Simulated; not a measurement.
Kick test of a cell of TiW3C4

It was reached by relaxing an invented guess, and it needn't be the stable form of this composition.

Computed with DFT PBE, scalar-relativistic, plane waves, PAW. Cutoff 420 eV; k points 6×6×14 on the computed 8-atom cell (Γ-centred); Gaussian smearing, width 0.10 eV; no spin polarisation.

The cell below (8 atoms, space group P-6m2 (No. 187)) is relaxed within its symmetry.

```cif
data_structure
_symmetry_space_group_name_H-M 'P 1'
_symmetry_Int_Tables_number 1
_cell_length_a 5.8827
_cell_length_b 5.8827
_cell_length_c 2.8230
_cell_angle_alpha 90.000
_cell_angle_beta 90.000
_cell_angle_gamma 120.000
_cell_volume 84.61
loop_
_atom_site_label
_atom_site_type_symbol
_atom_site_fract_x
_atom_site_fract_y
_atom_site_fract_z
_atom_site_occupancy
Ti1 Ti 0.33333 0.66667 0.00000 1
W1 W 0.83485 0.66969 0.00000 1
W2 W 0.83485 0.16515 0.00000 1
W3 W 0.33031 0.16515 0.00000 1
C1 C 0.16298 0.83702 0.50000 1
C2 C 0.16298 0.32597 0.50000 1
C3 C 0.67403 0.83702 0.50000 1
C4 C 0.66667 0.33333 0.50000 1
```

For the test it was strained at random (σ = 1.5 % a component), the atoms were moved at random (σ = 0.15 Å), and all was relaxed again on a coarse 8×6×6 mesh (in the run’s order of axes) with 0.20 eV smearing, with no symmetry imposed.

These runs have no spin–orbit coupling, which can matter for W.

Question: What happens?

Answer: It returns, within 1 meV/atom of the unmoved cell on that mesh and with the same symmetry when read at 0.1 Å. So it is stable against the distortions that fit this cell and that this random move excites. Modes that don't fit the cell aren't tested. Another cell of TiW3C4 relaxed alike but with spin, in P-6m2, lies 61 meV/atom lower, so this cell isn't the stable form at this level.

Wall-clock times with 8 atoms in the input, where recorded: PBE single point, 11 s; PBE cell relaxation (3 runs), 2.1 to 5.7 min each. They ran on one thread of Intel Xeon Platinum 8259CL (Skylake/Cascade Lake). Launch command: `dft run input.yaml --threads 1 --pin off --max-ram 2560MiB --backend cpu --events-out ev --progress --plain --runs-dir out`. Each time covers all that its run computed. The hosts were shared with other jobs. The program was a development build.
